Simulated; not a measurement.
Trial structure of Hf₃ZrSe₈, not yet relaxed:

```yaml
crystal:
  lattice:
    - [6.31977, 0.00000, 0.00000]
    - [0.00000, 7.42682, 0.00000]
    - [0.00000, 0.00000, 6.43181]
  atoms:
    - { symbol: Zr, position: [0.00000, 0.00000, 0.50000] }
    - { symbol: Hf, position: [0.00000, 0.75000, 0.00000] }
    - { symbol: Hf, position: [0.00000, 0.50000, 0.50000] }
    - { symbol: Hf, position: [0.00000, 0.25000, 0.00000] }
    - { symbol: Se, position: [0.75845, 0.75000, 0.66667] }
    - { symbol: Se, position: [0.75845, 0.50000, 0.16667] }
    - { symbol: Se, position: [0.75845, 0.25000, 0.66667] }
    - { symbol: Se, position: [0.75845, 0.00000, 0.16667] }
    - { symbol: Se, position: [0.24155, 0.00000, 0.83333] }
    - { symbol: Se, position: [0.24155, 0.75000, 0.33333] }
    - { symbol: Se, position: [0.24155, 0.50000, 0.83333] }
    - { symbol: Se, position: [0.24155, 0.25000, 0.33333] }
```

All numbers below come from DFT PBE, scalar-relativistic, plane waves, PAW. Cutoff 420 eV; k points 4×4×4 on the computed 12-atom cell (Γ-centred); Gaussian smearing, width 0.10 eV; no spin polarisation.

Energies over the elements count from the elements' standard structures at the same level, with no fitted energy shifts.

Problem. Estimate its pressure, forces and energy as it stands.

Solution. The pressure is 5.9 GPa (the mean over three directions, positive in compression), the largest force is 0.88 eV/Å, and the energy is −1.31 eV/atom against the elements. The shortest distance is 2.63 Å.

Problem. How much does it gain on relaxing, and where does it end?

Solution. Relaxing gains about 0.04 eV/atom in 14 ionic steps and ends at −1.346 eV/atom on the finer mesh. The symmetry stays P2/m (No. 10). The volume per atom grows by 14.9 %, from 25.2 to 28.9 Å³. The shortest distance goes from 2.63 Å (Hf–Se and Zr–Se) to 2.69 Å (Hf–Se). Conventional cell: a = 6.545 Å, b = 7.559 Å, c = 7.012 Å, β = 90.0°. Zr is surrounded by 6 Se at 2.71 Å and 6 Hf at 3.78 Å; around Hf on a site of symmetry 2 lie 6 Se at 2.69 Å, 4 Hf at 3.78 Å and 2 Zr at 3.78 Å; Se on a site of symmetry 1 is surrounded by 2 Hf at 2.69 Å and 1 Zr at 2.71 Å; 3 more sites not described.

The last run used a 6×6×6 mesh for its 12-atom cell and Gaussian smearing of 0.02 eV. No dispersion correction is applied, so the spacing and binding between layers, chains or molecules are poorly described. These runs have no spin–orbit coupling, which can matter for Hf. The reference form of Se is held partly by dispersion forces, which this level lacks. The relaxation can't lower the symmetry of the start. A later test with randomly moved atoms ended 1 meV/atom lower on a coarse mesh, in P2 at a loose tolerance, which is no clear verdict on its stability.

Wall time of the runs with 12 atoms in the input, where recorded: PBE single point, 8.5 s; PBE cell relaxation (2 runs), 83 s to 4.1 min each. They ran on 4 threads of Intel Xeon 6975P-C (Granite Rapids). Launch command: `dft run input.yaml --threads 4 --pin off --max-ram 8192MiB --backend cpu --events-out ev --progress --plain --runs-dir out`. Each time covers all that its run computed. The hosts were shared, and the program was a development build.
